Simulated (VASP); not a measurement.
# SiGe (Cm) in VASP: further runs, part 2 of 2

VASP 6.6.1.

### Step 3. Relaxation of cell and atoms, PBEsol

INCAR

```
SYSTEM = SiGe
ALGO = Normal ; EDIFF = 1E-7
EDIFFG = -0.005 ; ENCUT = 600
GGA = PS ; IBRION = 2
ISIF = 3 ; ISMEAR = 0
LASPH = .True. ; LCHARG = .False.
LREAL = .False. ; LUSENCCL = .False.
LWAVE = .False. ; NELM = 80
NSW = 90 ; PREC = Accurate
SIGMA = 0.03
```

KPOINTS

```
k-points
0
Gamma
  6 6 6
  0 0 0
```

POSCAR

```
SiGe                                    
1.0
   -0.0000000000      5.5449855408      5.5449855408
    5.5443351164      0.0001031905      5.5448823504
    5.5437979399      5.5443451786      0.0006403622
  Si              Ge            
     8     8
Direct
     0.3777850609805372    0.3777366160742869    0.3721044542562070
     0.3777412653964412    0.8723594572653703    0.3721580119417471
     0.3737026538511856    0.8735217833185630    0.8791432418792966
     0.8723738686889688    0.3777366160742869    0.3721044542562070
     0.8736323209509549    0.8735217833185630    0.8791432418792966
     0.2540254064726727    0.7487308636815494    0.2487166040644057
     0.7472624663144110    0.2525432560980312    0.2529318112731463
     0.7485271257813723    0.7487308636815494    0.2487166040644057
     0.3748848979861683    0.3750484161504080    0.8751817878772556
     0.8734650471866738    0.3736250794692597    0.8794448261573923
     0.8764392400903726    0.8764946177288589    0.3706269020903961
     0.2485672544564935    0.2483890862967241    0.2544764047902890
     0.2530013192833288    0.2470142962519976    0.7470225131235209
     0.2485560327127243    0.7544526082302923    0.7484353263442590
     0.7529618713411528    0.2470142962519976    0.7470225131235209
     0.7470741685065422    0.7530803601082615    0.7527713028786538
```

Potentials or basis: VASP PAW PBE potentials, release 64 (Si, Ge_d).

Command:

```bash
$ cat potpaw_PBE.64/Si/POTCAR potpaw_PBE.64/Ge_d/POTCAR > POTCAR
$ mpirun -np 1 vasp_std > vasp.out
```

OUTCAR:

```text
SYSTEM = SiGe
   EDIFF = 1E-7
   EDIFFG = -0.005
   ENCUT = 600
   GGA = PS
   IBRION = 2
   ISIF = 3
   ISMEAR = 0
   LASPH = .True.
   LREAL = .False.
   NELM = 80
   NSW = 90
   PREC = Accurate

 ion  position               nearest neighbor table
   1  0.378  0.378  0.372-   7 2.37   6 2.38  13 2.40  12 2.41
   2  0.378  0.872  0.372-   8 2.37   6 2.37  12 2.41  14 2.41
   3  0.374  0.874  0.879-   6 2.37  16 2.39  13 2.39  14 2.40
   4  0.872  0.378  0.372-   7 2.37   8 2.38  15 2.40  12 2.41
   5  0.874  0.874  0.879-   8 2.37  16 2.39  15 2.39  14 2.40
   6  0.254  0.749  0.249-   3 2.37   2 2.37   1 2.38  11 2.42
[... 8 lines left out ...]
  15  0.753  0.247  0.747-   5 2.39   4 2.40   9 2.42  10 2.43
  16  0.747  0.753  0.753-   3 2.39   5 2.39  10 2.43  11 2.45

  LATTYP: Found a base centered monoclinic cell.
 ALAT       =    13.5794001553
 B/A-ratio  =     0.5774771835
 C/A-ratio  =     0.5773997483
 COS(beta)  =    -0.5772878631

  Lattice vectors:

 A1 = (   5.5437979399,  -0.0006403622,  -5.5443451786)
 A2 = (   5.5437979399,   5.5443451786,   0.0006403622)
 A3 = (   0.0005371765,  -5.5442419881,   5.5442419882)

Analysis of symmetry for initial positions (statically):
[... 278 lines left out ...]
      5     -19.1483      2.00000
      6     -19.1469      2.00000
[... 2077 lines left out ...]
     83       8.4989      0.00000
     84       8.5775      0.00000

 [... further k-points ...]

 [bands above 84 left out]

------------------------ aborting loop because EDIFF is reached ----------------------------------------

  FORCE on cell =-STRESS in cart. coord.  units (eV):
  Direction    XX          YY          ZZ          XY          YZ          ZX
  --------------------------------------------------------------------------------------
  -------------------------------------------------------------------------------------
  Total        0.0276843      0.0284439      0.0284439     -0.0021340      0.0053256      0.0021339
  in kB        0.1302027      0.1337751      0.1337751     -0.0100364      0.0250470      0.0100362
  external PRESSURE =       0.1325843 kB  Pullay stress =       0.0000000 kB

 VOLUME and BASIS-vectors are now :
 -----------------------------------------------------------------------------
  energy-cutoff  :      600.00
  volume of cell :      340.66
      direct lattice vectors                 reciprocal lattice vectors
    -0.000000000  5.543732380  5.543732380    -0.090205846  0.090187899  0.090195989
     5.543126600  0.000042555  5.543689825     0.090197756 -0.090197373  0.090197373
     5.542629479  5.543192699  0.000539681     0.090213936  0.090205463 -0.090205463

 POSITION                                       TOTAL-FORCE (eV/Angst)
 -----------------------------------------------------------------------------------
      4.15626      4.15686      4.18859        -0.000127     -0.000876      0.000277
      6.89832      4.15703      6.93044         0.000449     -0.000110      0.000110
      9.71472      6.94504      6.91474         0.000516      0.000559     -0.000651
      4.15626      6.89887      6.93061        -0.000127     -0.000277      0.000876
      9.71472      9.71646      9.68615         0.000516      0.000651     -0.000559
      5.52909      2.78695      5.55894         0.000849     -0.000557     -0.000609
[... 8 lines left out ...]
      5.50965      8.31501      5.54395        -0.000640      0.000070      0.000625
      8.34678      8.31432      8.31688        -0.001278     -0.000727      0.000727
 -----------------------------------------------------------------------------------
    total drift:                                0.000067      0.000335     -0.000330

  FREE ENERGIE OF THE ION-ELECTRON SYSTEM (eV)
  ---------------------------------------------------
  free  energy   TOTEN  =       -85.2775128884 eV

  energy  without entropy=      -85.2775128884  energy(sigma->0) =      -85.27751289

 reached required accuracy - stopping structural energy minimisation
```

OSZICAR:

```text
N       E                     dE             d eps       ncg     rms          rms(c)
DAV:   1     0.203884872530E+04    0.20388E+04   -0.65807E+04 15460   0.392E+03
DAV:   2     0.360067425060E+03   -0.16788E+04   -0.16085E+04 11696   0.124E+03
DAV:   3    -0.391798236633E+02   -0.39925E+03   -0.37854E+03 12280   0.281E+02
[... 19 lines left out ...]
DAV:   4    -0.852775123238E+02    0.28140E-05   -0.36078E-05 13828   0.118E-01    0.106E-02
DAV:   5    -0.852775121114E+02    0.21241E-06   -0.10169E-05 18192   0.594E-02    0.390E-03
DAV:   6    -0.852775127177E+02   -0.60633E-06   -0.34313E-06 12848   0.266E-02    0.160E-03
DAV:   7    -0.852775129129E+02   -0.19518E-06   -0.74824E-07 10088   0.126E-02    0.675E-04
DAV:   8    -0.852775128884E+02    0.24471E-07   -0.15152E-07  7040   0.897E-03
   2 F= -.85277513E+02 E0= -.85277513E+02  d E =-.932194E-05
```

It took 34 min on 1 × NVIDIA H100 80GB with 1 thread of AMD EPYC 7R13 (Zen 3), shared host; peak memory 2.6 GiB.

What came out:

```
Free energy                            : -85.2775 eV
Relaxed volume                         : 21.29 Å³/atom
Relaxed cell                           : a = 7.840 Å, b = 7.840 Å, c = 7.839 Å, α = 60.00°, β = 60.00°, γ = 60.00°
Space group after relaxing (to 0.05 Å) : Cm (No. 8)
Energy gained by relaxing              : 0.0 meV/atom
Ionic steps                            : 2
Pressure after relaxing                : 0.0 GPa
Band gap on the k mesh                 : 0.24 eV, direct
```

Final structure:
```cif
data_structure
_symmetry_space_group_name_H-M 'P 1'
_symmetry_Int_Tables_number 1
_cell_length_a 7.8400
_cell_length_b 7.8396
_cell_length_c 7.8389
_cell_angle_alpha 60.000
_cell_angle_beta 59.995
_cell_angle_gamma 59.998
_cell_volume 340.66
loop_
_atom_site_label
_atom_site_type_symbol
_atom_site_fract_x
_atom_site_fract_y
_atom_site_fract_z
_atom_site_occupancy
Si1 Si 0.37777 0.37775 0.37209 1
Si2 Si 0.37774 0.87237 0.37215 1
Si3 Si 0.37372 0.87351 0.87914 1
Si4 Si 0.87239 0.37775 0.37209 1
Si5 Si 0.87363 0.87351 0.87914 1
Si6 Si 0.25399 0.74874 0.24875 1
Si7 Si 0.74728 0.25252 0.25293 1
Si8 Si 0.74852 0.74874 0.24875 1
Ge1 Ge 0.37488 0.37504 0.87519 1
Ge2 Ge 0.87345 0.37363 0.87948 1
Ge3 Ge 0.87646 0.87648 0.37060 1
Ge4 Ge 0.24856 0.24837 0.25450 1
Ge5 Ge 0.25302 0.24702 0.74701 1
Ge6 Ge 0.24856 0.75447 0.74842 1
Ge7 Ge 0.75295 0.24702 0.74701 1
Ge8 Ge 0.74707 0.75309 0.75276 1
```

Caveat: the PAW data sets were made with another functional, which shifts forces and pressure a little.
